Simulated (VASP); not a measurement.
A run of VASP 6.6.1:

Contents of INCAR:

```
SYSTEM = FeF3
PREC = Accurate ; ENCUT = 520
EDIFF = 1E-6 ; ISMEAR = 0
SIGMA = 0.05 ; LREAL = .False.
LASPH = .True. ; NELM = 150
ALGO = Normal ; ISIF = 2
LWAVE = .False. ; LCHARG = .False.
ISPIN = 2 ; MAGMOM = -2.32 0 0 0
LORBIT = 11 ; LMAXMIX = 4
LDAU = .True. ; LDAUTYPE = 2
LDAUL = 2 -1 ; LDAUU = 6 0
LDAUJ = 0 0 ; LDAUPRINT = 1
METAGGA = R2SCAN ; LMIXTAU = .True.
```

The input KPOINTS:

```
Automatic mesh
0
Gamma
  5 5 5
  0 0 0
```

Contents of POSCAR:

```
FeF3
1.0
    3.9761597000      0.0000000000      0.0000000000
    0.0000000000      3.9761597000      0.0000000000
    0.0000000000      0.0000000000      3.9761597000
Fe F
1 3
Direct
    0.0000000000      0.0000000000      0.0000000000
    0.5000000000      0.0000000000      0.0000000000
    0.0000000000      0.0000000000      0.5000000000
    0.0000000000      0.5000000000      0.0000000000
```

Potentials or basis: VASP PAW PBE potentials, release 64 (Fe, F).

Command:

```console
$ cat potpaw_PBE.64/Fe/POTCAR potpaw_PBE.64/F/POTCAR > POTCAR
$ mpirun -np 1 vasp_std > vasp.out
```

Hardware: 1 thread of Intel(R) Xeon(R) 6975P-C (Granite Rapids), on a shared host.

Question: How long does it take, and how much memory?

Answer: Run time: 54 s on 1 thread of Intel(R) Xeon(R) 6975P-C (Granite Rapids) (shared host), peak memory 0.2 GiB. Counts: scf iterations 19, k points 10.
